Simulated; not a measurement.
**scheelite-structured LaNbO4**

Method: PBE, scalar-relativistic; no spin polarisation; PAW, 420 eV, 6×6×6 k-mesh, Gaussian smearing of 0.05 eV. The datasets are the program's generated set soft_2.

```
Nb La O
1.0
    -2.71610    2.71610    5.86998
     2.71610   -2.71610    5.86998
     2.71610    2.71610   -5.86998
Nb La O
2 2 8
Direct
  0.25000 0.75000 0.50000
  0.50000 0.50000 0.00000
  0.75000 0.25000 0.50000
  0.00000 0.00000 0.00000
  0.08928 0.99315 0.41242
  0.58073 0.67685 0.58758
  0.74315 0.83073 0.40388
  0.42685 0.33928 0.59612
  0.66072 0.25685 0.08758
  0.16927 0.57315 0.91242
  0.00685 0.41927 0.09612
  0.32315 0.91072 0.90388
```

The start was a prototype's sites filled with these elements; the Crystallography Open Database holds the compound in this structure.

The run above is the reference. The same cell was run again with other input settings; several of them aren't fit for production, so the rows show the settings' effect and aren't properties of the material.

| keys changed | outcome | ΔE (meV/atom) | P (GPa) | gap on the mesh (eV) | cell moment (μB) | largest force component (eV/Å) | SCF iterations | rough core-seconds | new warnings |
| --- | --- | --- | --- | --- | --- | --- | --- | --- | --- |
| none (reference) | converged | 0.0 | 0.0 | 4.16 | – | 0.000 | – | – | – |
| scf.occupations.method: "gaussian" → "fermi_dirac"; scf.occupations.width: 0.05 → 0.025; scf.mixing.algorithm: "msr1"; scf.mixing.beta: 0.2; kpoints.mp_grid.grid: [6, 6, 6] → [8, 8, 8] | converged | 0.0 | 0.0 | 4.15 | – | 0.000 | 7 | 70 | – |
| crystal.symmetry: {"detect": false} | converged | 0.0 | 0.0 | 4.16 | – | 0.000 | 6 | 100 | – |
| basis.xc_grid: 2; scf.mixing.algorithm: "msr1"; scf.mixing.beta: 0.5; scf.mixing.ndim: 8 | converged | 0.0 | 0.0 | 4.16 | – | 0.000 | 6 | 21 | – |

These changes also left energy (to 0.1 meV/atom), pressure, gap, moment and forces as in the reference: scf.algorithm: "density_mixing" | scf.convergence.dr2_threshold: 1e-06; scf.occupations.width: 0.05 → null; scf.occupations.method: "gaussian" → "tetrahedron" | scf.algorithm: "direct_min".

ΔE is the energy with the smearing extrapolated to zero. It is left out where the change alters the Hamiltonian or the spin treatment. The varied runs start from atomic densities (corrected by the program's trained start where that serves), with the default search for lower states unless a row changes it.

What happens with these changes: kpoints.mp_grid.grid: [6, 6, 6] → [4, 4, 4]?

outcome converged, ΔE (meV/atom) 0.0, P (GPa) 0.0, gap on the mesh (eV) 4.17, largest force component (eV/Å) 0.000, SCF iterations 6, rough core-seconds 9.

What happens with these changes: hamiltonian.xc: "pbe" → "revpbe"?

outcome converged, P (GPa) 2.6, gap on the mesh (eV) 4.17, largest force component (eV/Å) 0.020, SCF iterations 7, rough core-seconds 23.

Changing scf.algorithm only steers the path to self-consistency, so the energy stays within 0.5 meV/atom.

1 further run (cut off, refused for memory, with changed atoms or starts, or in doubt) is left out.

Of the reference: Semilocal functionals underestimate band gaps, commonly by a third or more. These numbers lack spin–orbit coupling.

Hardware used for the timed runs behind this: 4 threads of Arm Neoverse V1. The hosts were shared, and the program was a development build.
